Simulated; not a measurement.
## What a trial cell of Ta3P relaxes into

Method: DFT PBE, scalar-relativistic, plane waves, PAW. Cutoff 420 eV, Γ-centred k mesh, Gaussian smearing, no spin polarisation in the final step.

Ta3P was placed on the Na3As structure type (P6_3/mmc, No. 194), with P in place of As, Ta in place of Na, at a guessed volume.

```xyz
8
Lattice="4.6859 0.0000 0.0000 -2.3430 4.0581 0.0000 0.0000 0.0000 8.1865" Properties=species:S:1:pos:R:3 pbc="T T T"
Ta    0.0000    0.0000    2.0466
Ta    0.0000    0.0000    6.1398
Ta    0.0000    2.7054    4.7752
Ta    2.3430    1.3527    0.6819
Ta    0.0000    2.7054    7.5045
Ta    2.3430    1.3527    3.4113
P     0.0000    2.7054    2.0466
P     2.3430    1.3527    6.1398
```

Cell and atoms relax at zero pressure; the relaxation can't lower the symmetry of the start. After a coarse first stage the cell is made exact in the group found at 0.06 Å.

The zero of energy is the elements' standard structures at the same level; no fitted shifts are applied.

Question: What does it relax into?

Answer: It keeps P6_3/mmc (No. 194). The result has the Na3As structure. Conventional cell: a = 4.542 Å, c = 7.589 Å. Ta on Wyckoff site b (2 atoms of the primitive cell) has 3 P at 2.62 Å and 6 Ta at 2.95 Å; Ta on Wyckoff site f (4 atoms of the primitive cell) is coordinated by 1 P at 2.43 Å, 7 Ta at 2.72–2.95 Å and 3 P at 2.95 Å; P is coordinated by 2 Ta at 2.43 Å, 3 Ta at 2.62 Å and 6 Ta at 2.95 Å.

```
Ta P
1.0
     4.54239    0.00000    0.00000
    -2.27120    3.93383    0.00000
     0.00000    0.00000    7.58900
Ta P
6 2
Cartesian
  0.0000 0.0000 1.8972
  0.0000 0.0000 5.6917
  0.0000 2.6226 4.3304
  2.2712 1.3113 0.5359
  0.0000 2.6226 7.0531
  2.2712 1.3113 3.2586
  0.0000 2.6226 1.8972
  2.2712 1.3113 5.6917
```

Question: What are its volume, energy, density and gap?

Answer: The volume per atom is 16.95 Å³ and the density is 14.05 g/cm³. The energy over the elements is -0.09 eV/atom and the gap on the 12×12×6 mesh is 0 eV (a metal).

The final run used a 12×12×6 mesh on its 8-atom cell and 0.10 eV smearing. For metals, differences of a few meV/atom aren't resolved. Spin–orbit coupling is left out. A structure relaxed within its symmetry needn't be a true minimum.

Cost: 3 runs of about 3.2 core-minutes in all, on Intel Xeon Platinum 8375C (Ice Lake) (shared hosts).